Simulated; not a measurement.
An input:

```yaml
crystal:
  lattice:
    - [1.6906948959, 0.0, 0.0]
    - [-0.8453474479, 1.4641847299, 0.0]
    - [0.0, 0.0, 6.7761636696]
  atoms:
    - { symbol: C, position: [0.3333333333, 0.6666666667, 0.25] }
    - { symbol: C, position: [0.6666666667, 0.3333333333, 0.75] }
hamiltonian:
  xc: r2scan
  pseudopotentials:
    kind: paw
    paw:
      C: "pseudopotentials/C.paw"
basis:
  ecutwfc: 500
  fft_grid_basis: typed
kpoints:
  mp_grid: { grid: [23, 23, 5], shift: [0, 0, 0] }
magnetization:
  spin_polarized: false
scf:
  occupations: { method: fermi_dirac, width: 0.1 }
  lower_state_search: "off"
output:
  stress: true
  write_density: true
  write_potential: true
  elf: true
  volumetric_format: npy
```

Terminal output

```
Engine: dft, x86_64-unknown-linux-gnu
Pseudopotentials: kind: paw
Pseudopotential: C, paw, valence charge 4, recommended cutoff 500 eV (meta_gga) 
Functional definition: r2SCAN
  parameter k0 = 0.174
  parameter k1 = 0.065
  parameter a1 = 4.9479
  exchange = r2scan_x(k0 = k0, k1 = k1, a1 = a1)
  correlation = r2scan_c
Crystal: 2 atoms, lattice volume = 16.774 Å³
Basis set: ecut = 500 eV, 415 PW (Γ), exchange–correlation on 60×60×200 points (64 copies of the dense FFT grid, shifted against one another)
Bands: 8, of which v1, the nominal top of the filled ones, is band 4 counted from 1 (3 counted from 0)
Symmetry: 24 space group operations
Space group: P63/mmc (ITA 194), of the structure as read, at distance tolerance 2.6e-5 Å
k-points: 168 of 2645
Non-local potential: C, projectors of the file, l = 0: 2, l = 1: 2, l = 2: 1
PAW form: soft (Blöchl's): semilocal exchange-correlation on the pseudo side does not see the compensation charge
PAW frozen core: C, regenerated for the run's functional (the file was generated under x = pbe(κ = 0.804, μ = 0.2195149727645171), c = pbe(β = 0.06672455060314922))
PAW one-centre angular grid: C, 302 points (default); XC on 239 of its mesh's 2573 points in the sphere
Initial density: superposition of atomic densities (neutral atoms: chi_scale 0, normalization atom), corrected by the library's trained network
Initial wavefunctions: pseudopotential atomic-orbital guess
Functional: x = r2scan, c = r2scan; τ floored in thin density (d = 2e-4 eV/Å³)
SCF iter   1: F=-494.980707 eV  HF=-494.969326 eV  |F-HF|=1.14e-2  |Δ(HF+E_count)|=         —  Δρ=1.70e-2  dr2=2.78e-2  dr2_τ=1.34e-1  ethr=1.77e-3  ⟨swp⟩=5.0  Hψ=9186  notcnv=0
SCF iter   2: F=-494.983113 eV  HF=-494.983675 eV  |F-HF|=5.62e-4  |Δ(HF+E_count)|=   1.43e-2  Δρ=1.05e-2  dr2=1.05e-2  dr2_τ=2.29e-4  ethr=3.48e-4  ⟨swp⟩=2.1  Hψ=3319  notcnv=0
SCF iter   3: F=-494.984370 eV  HF=-494.984353 eV  |F-HF|=1.70e-5  |Δ(HF+E_count)|=   6.78e-4  Δρ=1.48e-3  dr2=1.23e-4  dr2_τ=1.57e-5  ethr=1.32e-4  ⟨swp⟩=2.6  Hψ=2117  notcnv=0
SCF iter   4: F=-494.984383 eV  HF=-494.984371 eV  |F-HF|=1.20e-5  |Δ(HF+E_count)|=   1.79e-5  Δρ=7.60e-4  dr2=3.09e-5  dr2_τ=3.05e-6  ethr=1.54e-6  ⟨swp⟩=1.9  Hψ=1742  notcnv=0
SCF iter   5: F=-494.984390 eV  HF=-494.984390 eV  |F-HF|=6.48e-8  |Δ(HF+E_count)|=   1.85e-5  Δρ=1.82e-4  dr2=2.10e-6  dr2_τ=1.51e-7  ethr=3.86e-7  ⟨swp⟩=2.2  Hψ=2027  notcnv=0
SCF iter   6: F=-494.984390 eV  HF=-494.984390 eV  |F-HF|=3.89e-9  |Δ(HF+E_count)|=   1.79e-7  Δρ=3.28e-5  dr2=6.64e-8  dr2_τ=2.69e-9  ethr=1.25e-9  ⟨swp⟩=6.1  Hψ=7125  notcnv=0
the search or the solves at the SCF's close seem to have found levels that the self-consistency loop had missed (the run counts 1). By its estimate they hold under 1e-12 electrons; where the run keeps them, the occupations were computed again with them
SCF 1 converged in 6 iterations: F = -494.984390 eV  dr2 = 6.64e-8
SCF converged after 6 iterations
Free energy (F): -494.984390 eV
Harris-Foulkes:  -494.984390 eV  (|F-HF|=3.89e-9)
Internal energy: -494.968283 eV  (E = F + TS)
E sigma→0 (E₀):  -494.976337 eV
Entropy (-TS):   -0.016106 eV (-8.053 meV/atom)
Fermi energy:    8.708564 eV
--- Per-component energies (eV) ---
  E_band       = -10.925461
  E_kinetic    = 173.043031
  E_local      = -264.896284  (includes V_loc(G=0)·N_el)
  E_nonlocal   = 52.997616
  E_hartree    = 80.020780
  E_xc         = -92.461605
  E_vxc        = -128.917843  (∫ρ·V_xc dr)
  E_paw        = -199.662719  (= ΣΔE_a)
  E_vpaw       = -10.747338  (= ΣTr[D̂ρ^β])
  E_aug_tail   = 0.000006  (compensation charges beyond the density's cutoff)
  E_vtau       = 7.553928  (kinetic-family band-sum trace: ∫τ·v_τ [+ j·A + Jᵃ·Aᵃ] dr)
  E_ewald      = -243.959561
  E_core_change = -0.049547  (= ΣΔE_core)
  E_smearing   = -0.016106  (= −TS)
  E_closure    = -0.000000  (closes the sum)
  Σ components = -494.984390   (vs F -494.984390, Δ=0.00e0)
--- Stress (GPa, compression-positive) ---
        8.859268      -0.000000       0.000000
       -0.000000       8.859268       0.000000
        0.000000       0.000000      -0.725587
  P = ⅓ Tr σ = 5.6643 GPa (56.643 kbar)
--- Band table (eV; the first three rows and the last of 168) ---
  k-point 0: bands = ["-14.7546", "-14.5213", "-1.7527", "0.0784", "12.0131", "19.1197", "25.5421", "27.0160"]
  k-point 1: bands = ["-14.7333", "-14.5446", "-1.6038", "-0.1317", "12.5148", "17.9455", "26.9971", "27.0165"]
  k-point 2: bands = ["-14.6765", "-14.6045", "-1.1938", "-0.6370", "13.8858", "15.8340", "27.0168", "27.0168"]
  k-point 167: bands = ["1.1308", "1.1419", "2.9007", "2.9020", "9.2373", "9.2394", "13.4733", "13.5112"]
```

Command:

```sh
dft run input.yaml --threads 1 --pin off --max-ram 3584MiB --backend cpu --events-out ev --progress --plain --runs-dir out
```

On 1 thread of Intel(R) Xeon(R) Platinum 8259CL CPU @ 2.50GHz (Skylake/Cascade Lake) (shared host) this took about 6.9 s of wall time and 6.8 s of CPU time.
